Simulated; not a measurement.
All numbers below come from DFT PBE, scalar-relativistic, plane waves, PAW. Settings: cutoff 420 eV, Γ-centred meshes spaced at most about 0.3 Å⁻¹ (2π included), Gaussian smearing. No spin polarisation.

These are static total energies at zero pressure.

Two forms of MgCd2O3 were relaxed alike.

A. Space group I4/mmm (No. 139), tetragonal, a = 3.285 Å, c = 13.847 Å. Mg has 2 O at 2.16 Å and 4 O at 2.32 Å; Cd has 5 O at 2.29–2.33 Å and 1 O at 2.47 Å; O on a site of symmetry 4/mmm has 2 Cd at 2.29 Å and 4 Mg at 2.32 Å; O on a site of symmetry 4mm has 1 Mg at 2.16 Å, 4 Cd at 2.33 Å and 1 Cd at 2.47 Å.

B. Space group P-3m1 (No. 164), trigonal, a = 3.239 Å, c = 8.090 Å. Mg is surrounded by 6 O at 2.19 Å; around Cd lie 6 O at 2.35–2.38 Å; around O on a site of symmetry 3m lie 3 Mg at 2.19 Å and 3 Cd at 2.38 Å; O on a site of symmetry -3m has 6 Cd at 2.35 Å.

Question: Which would you expect to be lower, and how large is the difference?

Answer: B is lower, by 39 meV/atom. A has Mg and Cd ordered on rock salt sites, space group I4/mmm (No. 139), 12.5 Å³/atom and a gap of 0.30 eV on its mesh; B has Mg and Cd ordered on rock salt sites, space group P-3m1 (No. 164), 12.2 Å³/atom and a gap of 0.60 eV. Both come from invented guesses. Shaken at random and relaxed again, B came back. Checks on B: no imaginary mode at Γ (other wave vectors untested).

Kohn–Sham gaps at this level usually fall short of measured ones. Cells without such a test can be saddle points.
